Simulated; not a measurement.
Computed with DFT PBE, scalar-relativistic, plane waves, PAW. Settings: cutoff 420 eV, Γ-centred meshes spaced at most about 0.3 Å⁻¹, and about 0.25 Å⁻¹ or finer for metals (2π included), Gaussian smearing. No spin polarisation.

Each guess is relaxed in cell and atoms at zero pressure, on a coarse mesh first where it starts far from rest and then on a converged one. The steps can't lower the symmetry of the start, but it can rise. Energies are static (0 K, no zero-point motion).

Two unrelaxed guesses for GeSb3O2:

A.

```
Ge Sb O
1.0
     4.21301    0.00000    0.00000
    -2.10651    3.64858    0.00000
     0.00000    0.00000    8.87254
Ge Sb O
1 3 2
Direct
  0.66667 0.33333 0.00000
  0.66667 0.33333 0.50000
  0.00000 0.00000 0.00000
  0.00000 0.00000 0.50000
  0.33333 0.66667 0.24624
  0.33333 0.66667 0.75376
```

B.

```
Ge Sb O
1.0
     3.53715    0.00000    0.00000
     0.00000    3.53715    0.00000
     0.00000    0.00000   12.34774
Ge Sb O
1 3 2
Cartesian
  1.7686 1.7686 1.8717
  0.0000 0.0000 8.0439
  0.0000 0.0000 4.0670
  1.7686 1.7686 10.5229
  0.0000 0.0000 0.2977
  1.7686 1.7686 6.0662
```

Task: Where do they end, and which end is lower?

Result: B ends lower, by 0.75 eV/atom. A: P-6m2 at 22.7 Å³/atom → P-6m2 at 19.3 Å³/atom; B: P4mm at 25.7 Å³/atom → P4mm at 20.5 Å³/atom. The shortest distance is 2.73 Å (Ge–Sb and Sb–Sb) in the end of A and 2.25 Å (Sb–O) in the end of B. The end of A holds Sb–Sb bonds in all directions (shortest 2.73 Å); in the end of B the shortest Sb–Sb distance is 3.08 Å, near bonding range too. End of A. Conventional cell: a = 4.729 Å, c = 5.975 Å. Ge has 3 Sb at 2.73 Å, 2 Sb at 2.99 Å and 6 O at 3.14 Å; around Sb on its first site lie 3 Sb at 2.73 Å, 2 Ge at 2.99 Å and 6 O at 3.08 Å; O is surrounded by 1 O at 2.86 Å, 9 Sb at 3.08–3.14 Å, 1 O at 3.12 Å and 3 Ge at 3.14 Å (long contacts); 2 more sites not described. End of B. Conventional cell: a = 3.235 Å, c = 11.743 Å. Around Ge lie 4 O at 2.31 Å and 1 Sb at 2.83 Å; around Sb on its first site lie 4 O at 2.31 Å; around O on its first site lie 1 Sb at 2.25 Å and 4 Ge at 2.31 Å; 3 more sites not described.

Ends held by symmetry can be saddle points. Weakly bound directions are ill-defined at this level, which has no dispersion term (P4mm), and this can change margins and order among such cells. Spin–orbit coupling, which can matter for Sb, is left out. In P4mm, P-6m2 an odd number of electrons in the primitive cell allows no gap without spin; a larger cell or a magnetic state could open one.
